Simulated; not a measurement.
Structure optimisation: lutetium, fcc

All numbers below come from DFT, BLYP, plane waves (420 eV) with PAW, scalar-relativistic. (PAW data from PBE, frozen cores regenerated.)

k-point mesh 11×11×11, Fermi-Dirac smearing 0.1 eV, no spin polarisation. Cell and atoms relax.

Starting structure:

```yaml
crystal:
  lattice:
    - [0.0, 2.4523337552, 2.4523337552]
    - [2.4523337552, 0.0, 2.4523337552]
    - [2.4523337552, 2.4523337552, 0.0]
  atoms:
    - { symbol: Lu, position: [0.0, 0.0, 0.0] }
hamiltonian:
  xc: blyp
  pseudopotentials:
    kind: paw
    paw:
      Lu: "pseudopotentials/Lu.paw"
basis:
  ecutwfc: 420
  fft_grid_basis: typed
kpoints:
  mp_grid: { grid: [11, 11, 11], shift: [0, 0, 0] }
magnetization:
  spin_polarized: false
scf:
  occupations: { method: fermi_dirac, width: 0.1 }
relax:
  max_steps: 60
  f_tol: 0.01
  cell: {}
```

**Question.** What cell does the relaxation end in?

**Answer.** Fm-3m with a = 4.915 Å; 29.69 Å³ per atom against 29.50 at the start (0.7 %).

**Question.** How much energy does the relaxation gain?

**Answer.** 0.2 meV per atom.

Timing: the BLYP relaxation behind this took 2 s of wall time on 2 threads of Intel Xeon 6975P-C (Granite Rapids). Command: `dft run input.yaml --threads 2 --pin off --max-ram 5120MiB --backend cpu --events-out ev --progress --plain --runs-dir out`. The host was shared with other jobs. The program was a development build.
